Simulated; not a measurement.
## C started on a N site next to H started midway between two neighbours in β-Si3N4, 43 atoms, charge 0 (first site at 0.700, 0.670, 0.417 in fractions of the cell)

All numbers come from an electronic-structure code (PAW, plane waves, no spin–orbit coupling) at the single k point (¼, ¼, ¼) without its symmetry partners. The atoms were relaxed with PBEsol in a fixed cell; other functionals are single points on those atoms unless said otherwise. The valence top and gap of the host come from its small cell on a dense mesh, with the band extrema sought between the mesh points, lined up by the mean potential, PBEsol gap 4.19 eV, HSE06 (atoms relaxed with HSE06) gap 5.76 eV.

Cell: a = 7.625 Å, b = 7.625 Å, c = 8.731 Å, α = 90.00°, β = 90.00°, γ = 120.00°.

Nearest atoms after relaxation, from the placed atom (for vacancies from the middle of the vacant sites): H at 1.10 Å, Si at 1.81 Å, Si at 1.81 Å, Si at 1.82 Å, N at 2.74 Å, N at 2.82 Å, N at 2.82 Å, N at 2.88 Å.

Chemical potentials μ are those of reference phases of the elements at zero temperature by the same functional (the usual solids, diamond for C, grey Sn, and the molecules H2, N2, O2, F2, Cl2, Br2 and S8).

```
functional  E(defect) − E(host) − Σ nμ + q·E_VBM (eV)  monopole (eV)  alignment (eV)  formation energy at E_F = VBM (eV)  moment (μB)                         wall time, shared host
    PBEsol                                       2.42           0.00            0.00                                2.42  0 (no spin)  22 s on 7 threads of Neoverse-V2 (relaxation)
```

(1) Estimate the formation energy and moment that HSE06 (atoms relaxed with HSE06) gives on these atoms.

All elements are taken at their own reference at once; growth conditions shift these energies, within the limits that competing phases set.

One k point and a cell of this size can leave errors of several tenths of an eV in such numbers.

Results:

(1) 2.35 eV at E_F = VBM, moment 0 (no spin).
